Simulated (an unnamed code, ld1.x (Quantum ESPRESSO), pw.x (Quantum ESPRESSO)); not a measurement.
## Equation-of-state test of one RRKJ potential (aluminium)

- Element: aluminium (Al)
- Generator: ld1.x (Quantum ESPRESSO) 7.5
- Type: norm-conserving RRKJ (Kleinman–Bylander form)
- Functional: PBEsol
- Relativity: scalar-relativistic
- Frozen core: [Ne]
- Valence charge: 3
- Reference configuration: 3s1 3p0 (charge +2)
- Partial waves: 3s (bound): rc 1.80 bohr; 3p (bound, empty): rc 1.75 bohr
- Local potential: all-electron potential smoothed inside 1.65 bohr (lloc = -1)
- Core correction: a·sin(br)/r model core inside 1.15 bohr
- rho0: 0.001

Atomic tests: cutoffs needed: 10 Ry and 18 Ry (the cutoffs (Ry, on a coarse ladder) from which the occupation-weighted sum of valence levels, in a spherical-Bessel basis at the reference potential, stays within 10 and 1 mRy of its value at 400 Ry); ghost test: no extra level below or beside the all-electron valence levels (s, p, d, f tested) (spherical-Bessel basis up to 400 Ry, 20 bohr box); largest excitation error: +31 meV (all-electron minus pseudo) for 3s2 3p1.3, out of 7 test configurations.

Crystal test: diamond Al in pw.x 7.5, no spin, 8³ k-points, Fermi–Dirac smearing 0.01 Ry, cutoffs 50/200 Ry. The reference is all-electron LAPW (unnamed code) with the same functional, mesh and smearing; V0 and B0 come from Birch–Murnaghan fits to the pressures at five volumes. Errors are pseudo minus all-electron; Δ is the rms difference of the E(V) curves that follow from these fits, minima aligned, over ±6 % about the mean V0. Mesh and smearing are coarse, so the numbers serve the comparison and aren't converged zero-temperature values; the lattice is a test structure that the element need not adopt.

All-electron: a0 = 5.998 Å (V0 = 26.97 Å³/atom), B0 = 39.5 GPa.

**Question.** How far does the potential miss the all-electron equation of state?

**Answer.** mean pressure error (GPa): -0.37; a0 (Å): 5.979; a0 error (%): -0.32; B0 error (%): +1.7; Δ (meV/atom): 2.2.

```tsv
V (Å³/atom)	P all-electron (GPa)	P pseudo (GPa)
25.621	2.26	1.84
26.295	1.06	0.67
26.969	0.01	-0.37
27.643	-0.92	-1.27
28.317	-1.74	-2.06
```

**Question.** At the middle volume, how do free energy and pressure move when the wave cutoff is lowered (ecutrho kept at four times it)?

**Answer.**

| cutoff (Ry) | shift of F (meV/atom) | shift of P (GPa) |
| --- | --- | --- |
| 22 | +21.4 | +0.26 |
| 30 | +3.3 | -0.16 |
| 40 | +2.6 | -0.10 |

The run at the middle volume (29 k-points, 9 iterations) took about 8.9 s on one core of a shared host (Neoverse-V1, 32 threads, 247 GiB, load 28).
